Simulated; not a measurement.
## RuN: the change of pressure with volume per atom

Results calculated with an electronic-structure code, not measured. Periodic Kohn-Sham DFT of a crystal at fixed atoms; pressure and stress are positive in compression; the energy is the free energy less that of spherical unpolarised free atoms; site moments are those in the method's own spheres, positive along +z.

Cell of the first row (space group F-43m, No. 216):
```
CELL_PARAMETERS angstrom
0.00000 2.24280 2.24280
2.24280 0.00000 2.24280
2.24280 2.24280 0.00000
ATOMIC_POSITIONS crystal
Ru 0.00000 0.00000 0.00000
N 0.25000 0.25000 0.25000
```

Settings of every row: method frozen-core PAW; functional PBE; relativity scalar; k mesh 14x14x14; filling fermi-dirac; smearing width 0.08 eV; wave cutoff 420 eV; paw set soft_2.

Atom start moment: 0 on all atoms.

Limits: the cell comes from a prototype or a list of computed structures and needn't be the stable phase.

```csv
row,volume per atom (Å³),pressure (GPa)
1,11.282,11.766
2,11.517,5.557
3,11.752,?
4,11.988,-4.954
5,12.223,-9.385
```

Question: what pressure should row 3 give?

Worked fit of pressure. Take u = (V_r/V)^(2/3) − 1 with V_r = 11.752 Å³ an atom, which is twice the finite (Eulerian) strain; such expansions in the strain, on which the Birch-Murnaghan equation of state is built, carry the rest volume and the bulk modulus. The shown rows have u = 0.02758, 0.01356, -0.01317, -0.02586. Least squares give pressure = 0.0151 + 393.574 × u + 1171.5 × u² GPa; a straight line predicts inner rows, each left out in turn, worse (root mean square 0.48 against 0.027 GPa). The rows lie off it by 0.005, -0.010, 0.011, -0.006 (root mean square 0.0084 GPa). The pressure vanishes at u = -0.0000, or V = 11.75 Å³ an atom, and there the bulk modulus at fixed shape and fractions is B = −V dP/dV = (2/3)(1 + u) dP/du = 262 GPa. The withheld row has u = 0, so the fit gives 0.0151 + 393.574 × (0) + 1171.5 × (0)² = 0.015 GPa.

The calculation gave 0.006 GPa. The fit lies 0.009 GPa (150 % of the value, 0.043 % of the column's range) above it; its largest miss of a shown row is 0.011 GPa.

Run times: 5 timed runs behind this (inputs of 2 atoms) took 4.8 to 25 s of wall time each (median 5.2 s), on one thread of Arm Neoverse V1. Launch command: `dft run input.yaml --threads 1 --pin off --max-ram 2048MiB --backend cpu --events-out ev --progress --plain --runs-dir out`. The hosts were shared with other jobs. The program was a development build.
